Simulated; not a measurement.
This is a band-structure calculation with the program on Ga2PN as one 8-atom ordering (R3m) on the zincblende lattice; the level of theory is PBE. The geometry is the r2SCAN minimum.

```yaml
crystal:
  lattice:
    - [1.7621514529, 1.0173786157, 11.5892675139]
    - [-1.7621514529, 1.0173786157, 11.5892675139]
    - [0.0, -2.0347572314, 11.5892675139]
  atoms:
    - { symbol: "N", position: [0.0054421014, 0.0054421014, 0.0054421014] }
    - { symbol: "N", position: [0.743794795, 0.743794795, 0.743794795] }
    - { symbol: P, position: [0.4939917719, 0.4939917719, 0.4939917719] }
    - { symbol: P, position: [0.2548084556, 0.2548084556, 0.2548084556] }
    - { symbol: Ga, position: [0.6879481955, 0.6879481955, 0.6879481955] }
    - { symbol: Ga, position: [0.4265949551, 0.4265949551, 0.4265949551] }
    - { symbol: Ga, position: [0.188102147, 0.188102147, 0.188102147] }
    - { symbol: Ga, position: [0.9493175785, 0.9493175785, 0.9493175785] }
kpoints:
  mp_grid: { grid: [8, 8, 8] }
  band_path:
    path:
      - [[0.0, 0.0, 0.0], [-0.5, -0.5, -0.5], [-0.5, -0.1718042866248, -0.8281957133752]]
      - [[-0.1718042866248, 0.1718042866248, -0.5], [-1.20514406524e-15, -9.931070864754e-16, -0.5], [0.0, 0.0, 0.0], [-1.390319189853e-15, 0.3359021433124, -0.3359021433124]]
      - [[-0.3359021433124, -8.855553744231e-16, -0.6640978566876], [-0.5, -4.391240298402e-16, -0.5], [0.0, 0.0, 0.0]]
    npoints: 10
hamiltonian:
  xc: pbe
scf:
  occupations: { method: fermi_dirac, width: 0.02 }
  n_extra_bands: 6
output:
  forces: true
  stress: true
  eigenvalues: true
```

In the abridged output below, numbers in square brackets stand for lines, or ends of lines, that were taken out.
```
Functional definition: PBE
  parameter kappa = 0.804
  parameter beta = 0.06672455060314922
  exchange = pbe_x(kappa = kappa, mu = beta*pi^2/3)
  correlation = pbe_c(beta = beta)
Crystal: 8 atoms, lattice volume = 124.662 Å³
Basis set: ecut = 420 eV, 2433 PW (Γ), FFT grids on a1−a3, a2−a3, a3
Bands: 42, of which v1, the nominal top of the filled ones, is band 36 counted from 1 (35 counted from 0)
Symmetry: 6 space group operations
Space group: R3m (ITA 160)
k-points: 65 of 512 (time reversal used)
NSCF: frozen V_eff on 73 k-points
SCF converged after 12 iterations
Free energy (F): -17412.914995 eV
Internal energy: -17412.913857 eV  (E = F + TS)
E sigma→0 (E₀):  -17412.914426 eV
Entropy (-TS):   -0.001138 eV (-0.142 meV/atom)
[1]
--- Forces (eV/Å), atoms counted from 1 ---
[2]
--- Stress (GPa, compression-positive) ---
        3.573819       0.000000       0.000000
        0.000000       3.573819       0.000000
        0.000000       0.000000       4.283535
  P = ⅓ Tr σ = 3.8104 GPa (38.104 kbar)
--- Band table (eV; the first three rows and the last of 65) ---
[3]
```

The rows of the band table are 0: (0, 0, 0) = Γ, 1: (0, 0, 1/8), 2: (0, 0, 1/4), 64: (-1/2, -1/2, -1/2) = T.

Question: Give the withheld lines. They hold the Fermi energy and the band table, the forces.

Answer:
```
[1]
Fermi energy:    9.288853 eV
[2]
  atom   1  N       0.00000      0.00000      0.06743
  atom   2  N       0.00000      0.00000      0.17212
  atom   3  P       0.00000      0.00000    -0.08703
  atom   4  P       0.00000      0.00000    -0.16800
  atom   5  Ga      0.00000      0.00000    -0.12807
  atom   6  Ga      0.00000      0.00000    -0.05887
  atom   7  Ga      0.00000      0.00000      0.12436
  atom   8  Ga      0.00000      0.00000      0.07809
[3]
  k-point 0: bands = […, 6.8106, 7.7032, 8.2715, 8.7779, 8.7779, 9.3297, 9.3297, 9.8593, 12.7398, 12.8416, …]
  k-point 1: bands = […, 6.6787, 7.4217, 7.5631, 8.0411, 8.3907, 8.9971, 9.2673, 10.5221, 12.6651, 13.0394, …]
  k-point 2: bands = […, 5.5600, 6.3442, 6.3469, 7.3368, 7.7023, 8.3487, 10.3305, 11.1159, 11.7964, 12.5818, …]
  k-point 64: bands = […, 6.8083, 6.8083, 8.7942, 8.7942, 9.2670, 9.3107, 9.3107, 9.6017, 12.4845, 12.7766, …]
```
Only the leading digits can be foreseen; the rest is this run's record.

With PBE the bands overlap by 0.23 eV (counted from 1, band 36 peaks at Γ and band 37 bottoms out at F–Γ (0.80 of the way from F)): no gap. The gap is the least over the mesh and the extra points. The mean pressure at these positions is +3.81 GPa, compression counted positive. The largest force is 0.17 eV/Å.

Command: `dft run input.yaml --threads 4 --pin off --max-ram 6451MiB --backend cpu --events-out ev --progress --plain --runs-dir out`. Wall time 16 s on 4 threads of Arm Neoverse V2 (shared host), load about 1.4 per core; peak host memory 0.56 GiB.

These are computed values for a spin-unpolarised cell that may be hypothetical; none is a measurement.

Where bands overlap, v1 and c1 are numbered by the electron count and aren't everywhere filled or empty.

Overlapping bands make a metal at that level, for which these meshes are coarse; small forces, stresses and energy differences are uncertain. A small overlap in a semilocal functional can be an artefact that a hybrid or GW lifts.
